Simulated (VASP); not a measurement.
Results of a VASP single-point calculation on GeSe (strained rocksalt)

POSCAR

```
Ge Se
 1.0000000000000000
     0.0000000000000000    2.8952172824000000    2.8952172824000000
     2.8952172824000000    0.0000000000000000    2.8952172824000000
     2.8952172824000000    2.8952172824000000    0.0000000000000000
 Ge  Se
   1   1
Cartesian
  0.0000000000000000  0.0000000000000000  0.0000000000000000
  2.8952172824000000  2.8952172824000000  2.8952172824000000
```

```
gap between bands v and c : 0.14 eV
least direct gap          : 0.14 eV
```

Band v is the last that the valence electrons fill when counted band by band, and c is the next. Levels in eV from the top of v:

| point | v−1 | v | c | c+1 |
| --- | --- | --- | --- | --- |
| Γ | -1.98 | -1.98 | 3.87 | 3.87 |
| X | -3.63 | -3.63 | 3.29 | 5.19 |
| K | -3.13 | -2.73 | 3.37 | 3.42 |
| L | -1.73 | 0.00 | 0.14 | 0.83 |
| W | -4.81 | -0.84 | 1.17 | 5.30 |

Task: Which of these levels of theory gave these results?
A. HSE06
B. PBEsol
C. LDA
D. PBE with spin–orbit coupling
E. PBE
F. r²SCAN
G. PBE0

Result: E.

The INCAR was:

```
NBANDS = 17
LWAVE = .FALSE.
EDIFF = 1E-7
ISIF = 2
GGA = PE
LREAL = .FALSE.
ISMEAR = -1
NSW = 0
IBRION = -1
ENCUT = 520
PREC = Accurate
LASPH = .TRUE.
NELM = 120
SIGMA = 0.02
LCHARG = .FALSE.
```

The PBE single point behind this (2 atoms in its input) took 24 s of wall time on one MPI rank of Intel Xeon Platinum 8488C. Launch command: `mpirun -np 1 vasp_std`. The host was shared with other jobs, which can slow a run.
